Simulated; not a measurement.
Trial structures of Cu4Ru: starts and ends

These are results of DFT PBE, scalar-relativistic, plane waves, PAW, not measurements. All cells share a 420 eV cutoff and Γ-centred k meshes spaced about 0.3 Å⁻¹ or finer (0.25 for metals, 2π included). No spin polarisation in the final relaxations.

Each guess was relaxed in cell and atoms at zero pressure, within the symmetry of its start. All energies are static (0 K, no zero-point motion). Coordination counts all near atoms (those within 1.25 times the shortest distance at each site).

| guess | made from | start group | V start (Å³/atom) | end group | V end (Å³/atom) | coordination at the end | gap on mesh (eV) | E over the lowest end (meV/atom) |
| --- | --- | --- | --- | --- | --- | --- | --- | --- |
| 1 | a cell proposed by chemical analogy | I4/mmm | 12.3 | ? | ? | ? | ? | ? |
| 2 | a cell proposed by chemical analogy | P-3m1 | 12.3 | P-3m1 | 12.5 | Cu 12, Ru 12 | 0 | 0 |
| 3 | a cell proposed by chemical analogy | P-3m1 | 12.3 | P-3m1 | 12.6 | Cu 12, Ru 12 | 0 | 15 |
| 4 | a cell proposed by chemical analogy | R-3m | 12.3 | R-3m | 12.5 | Cu 12, Ru 12 | 0 | 67 |

Guess 1 as it starts:

Space group I4/mmm (No. 139). a = 2.591 Å, b = 2.591 Å, c = 18.320 Å, α = 90.00°, β = 90.00°, γ = 90.00°
| atom | site | symmetry | x | y | z |
| --- | --- | --- | --- | --- | --- |
| Cu | 4e | 4mm | 0.5000 | 0.5000 | 0.3000 |
| Cu | 4e | 4mm | 0.0000 | 0.0000 | 0.4000 |
| Ru | 2a | 4/mmm | 0.0000 | 0.0000 | 0.0000 |

Q: Predict the end of this guess and its energy over the lowest end.

A: It ends in Cu and Ru ordered on fcc sites, space group I4/mmm (No. 139), with a = 2.577 Å, c = 18.662 Å, 12.4 Å³/atom and no gap; its coordination is Cu 12, Ru 12. It lies 80 meV/atom over the lowest end, above guess 4 and so the highest of the set. Counting all near atoms, this end and the lowest (guess 2) both have Cu 12, Ru 12.

```
Cu Ru
1.0
    -1.28867    1.28867    9.33116
     1.28867   -1.28867    9.33116
     1.28867    1.28867   -9.33116
Cu Ru
4 1
Direct
  0.79799 0.79799 0.00000
  0.39519 0.39519 0.00000
  0.20201 0.20201 0.00000
  0.60481 0.60481 0.00000
  0.00000 0.00000 0.00000
```

Energies over the elements count from the elements' standard structures at the same level, with no fitted energy shifts.

Q: Is the lowest end bound against the elements?

A: No: its formation energy is +0.06 eV/atom. A positive value: parting into the elements would lower its energy.

The k mesh leaves some 4 meV/atom of noise in the energy of each metallic cell. Cells relaxed within their symmetry can be saddle points. A lower structure may well exist outside this small set. Some candidate types were left out of the draw beforehand, so a known form may be missing.

All four ends are metallic and twelve-coordinated, so the energy spread can't come from the number of neighbours; it must reflect which atoms are neighbours and how the layers stack. None of the four is bound against the elements, in line with the near immiscibility of bulk copper and ruthenium. The main reason is probably the loss of Ru–Ru bonding: ruthenium owes its strong cohesion to a partly filled d band, while copper's d shell is essentially full and offers little in return.

The I4/mmm end shows this imbalance. Its ruthenium atoms form square sheets, each atom having four Ru and eight Cu neighbours, and the spacing between Ru and Cu layers is wider than that between Cu layers. The in-plane Ru–Ru distance of 2.577 Å is also shorter than in elemental ruthenium, which suggests that strain from matching the copper layers adds to the cost. The positive formation energy doesn't exclude mixed nanoparticles or quenched films, where surface energy or kinetics can prevent separation.

Timing: 8 of the runs behind this (PBE cell relaxation; inputs of 5 to 15 atoms) needed 29 s to 5.8 min of wall time each (median 2 min), on one thread of Arm Neoverse V2. Launch command: `dft run input.yaml --threads 1 --pin off --max-ram 2560MiB --backend cpu --events-out ev --progress --plain --runs-dir out`. The hosts were shared with other jobs. The program was a development build.
